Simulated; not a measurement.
Relaxed bulk CeTe$_{2}$, space group P4/nmm (No. 129):

```cif
data_structure
_symmetry_space_group_name_H-M 'P 1'
_symmetry_Int_Tables_number 1
_cell_length_a 4.5635
_cell_length_b 4.5635
_cell_length_c 8.8552
_cell_angle_alpha 90.000
_cell_angle_beta 90.000
_cell_angle_gamma 90.000
_cell_volume 184.41
loop_
_atom_site_label
_atom_site_type_symbol
_atom_site_fract_x
_atom_site_fract_y
_atom_site_fract_z
_atom_site_occupancy
Ce1 Ce 0.50000 0.00000 0.26459 1
Ce2 Ce 0.00000 0.50000 0.73541 1
Te1 Te 0.50000 0.00000 0.63316 1
Te2 Te 0.00000 0.50000 0.36684 1
Te3 Te 0.00000 0.00000 0.00000 1
Te4 Te 0.50000 0.50000 0.00000 1
```

Miller indices refer to the conventional cell of P4/nmm (No. 129), a = 4.563 Å, b = 4.563 Å, c = 8.855 Å, α = 90.00°, β = 90.00°, γ = 90.00°.

The (001) slab of 10 planes, 15.4 Å thick with 15 Å of vacuum as cut; outer planes Te (top) and Te (bottom).

The calculation used DFT r2SCAN, scalar-relativistic, plane waves, PAW. Settings: cutoff 500 eV, Γ-centred mesh 8×8×1 on the computed 12-atom cell, Gaussian smearing of 0.10 eV; no spin polarisation. A dipole correction removes the field between periodic images along c.

With the atoms at the bulk's places:

| Item | Value |
| --- | --- |
| Surface energy (mean of both faces) | 0.42 J/m² |
| Work function | 4.44 eV |

Problem. What changes when all atoms relax?

Solution. The energy falls by 0.014 J/m² a face, and the largest move is 0.07 Å.

```
Surface energy (mean of both faces) : 0.41 J/m²
Work function                       : 4.62 eV
```

```csv
plane (bottom to top),atoms,"spacing to next, bulk (Å)",relaxed (Å),change (%)
1,Te,0.905,1.014,+12.0
2,Ce,2.343,2.302,-1.8
3,Te2,2.343,2.343,0.0
4,Ce,0.905,0.903,-0.3
5,Te,2.358,2.361,+0.1
6,Te,0.905,0.903,-0.3
7,Ce,2.343,2.343,0.0
8,Te2,2.343,2.302,-1.8
9,Ce,0.905,1.014,+12.0
10,Te,,,
```

Slabs this thin can still miss converged surface energies by a few hundredths of a J/m² and work functions by about a tenth of an eV. Other terminations of this plane can be more stable.

Spin-orbit coupling is left out, which matters for the bands of heavy elements. Without a Hubbard U the f levels lie too near the Fermi level, so gaps, band edges and the localisation of f electrons are unreliable.

Worked out: the slab's 12 atoms lie 1.056 eV above the same atoms in the bulk. Shared over two faces of 20.83 Å² this is 25.4 meV/Å², and 1 eV/Å² is 16.02 J/m², which gives 0.41 J/m². The top two spacings change in opposite senses (+12.0 and -1.8 %).

Relaxation at this surface is mainly a rumpling of the outermost CeTe layer: the Te–Ce spacing grows by 12.0 %, while Ce moves slightly towards the Te net beneath. The cut runs between the two halves of the CeTe double layer, so each Ce next to it loses the Te directly across the gap and is pulled inwards by its remaining neighbours, while the large, polarizable Te anion shifts outwards. Because the Ce–Te bonds within the layer lie mostly in the plane, the large percentage means only a small change in bond length, in keeping with the slight energy gain. Outward anions and inward cations strengthen the surface dipole, which probably explains the rise in work function from 4.44 to 4.62 eV. In the ionic picture, each block of two CeTe layers around a Te net is neutral and symmetric, so this termination needs no compensating charge. The cell is too small laterally to show the charge-density-wave distortions to which such square Te nets are prone.

Wall time of the runs, where recorded: r2SCAN single point (2 runs, 6 to 12 atoms), 44 s to 2.5 min each; r2SCAN cell relaxation (6 atoms), 1.8 min; r2SCAN relaxation (12 atoms), 7.7 min. They ran on 4 threads of Arm Neoverse V2. Launch command: `dft run input.yaml --threads 4 --pin off --max-ram 10240MiB --backend cpu --events-out ev --progress --plain --runs-dir out`. Each time covers all that its run computed. The hosts were shared, and the program was a development build.
